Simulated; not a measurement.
**What DFT gives for OsO$_{2}$**

```
CELL_PARAMETERS angstrom
4.64184 0.00000 0.00000
0.00000 4.64184 0.00000
0.00000 0.00000 3.05132
ATOMIC_POSITIONS crystal
Os 0.00000 0.00000 0.00000
Os 0.50000 0.50000 0.50000
O 0.30400 0.30400 0.00000
O 0.69600 0.69600 0.00000
O 0.80400 0.19600 0.50000
O 0.19600 0.80400 0.50000
```

The numbers come from plane-wave PAW DFT: PBE, collinear spin, 420 eV, 4×4×6 (shifted by 0.5, 0.5, 0.5 steps) k points, fermi-dirac occupations (width 0.1 eV). Nothing was relaxed.

No atom carries over 0.3 μB, and the net moment is 0.00 μB a cell; the state need not be the lowest.

Charges: Bader charges in e: Os +1.92, O -0.96. In the mean Os gives up most and O takes most.
Forces: The largest is on O4 (and as large on other atoms): 0.49 eV/Å, components (0.35, 0.35, 0.00). It makes 0° with the line to a nearest neighbour, Os1 at 2.00 Å, pointing towards it.
Electronic structure: It is a metal, with about 4.7 states/eV a cell as the mean within 0.25 eV of the Fermi level, mostly Os d (76 %) and O p (22 %).
Formation energy: -0.85 eV an atom against the elements' usual phases (free molecules for gases, crystals otherwise, with no correction for O₂ or N₂), so it is bound against them; other compounds may still compete. Relaxing would lower it.
Stress: The pressure is 2.1 GPa (compression positive), so with the atoms held at these fractions the cell would first expand. The principal stresses -2.8, -2.8, 12.0 GPa differ, so its shape would change too.

Origin: a known structure type with other elements, at an estimated volume, so it need not be a known compound. Caveats: correlation that this level lacks may open a gap in such a compound; the k mesh is coarse if the cell is a metal.

Timing: the run behind this (6 atoms in its input) took 2.5 min (wall time) on one thread (processor not recorded). The program was a development build.
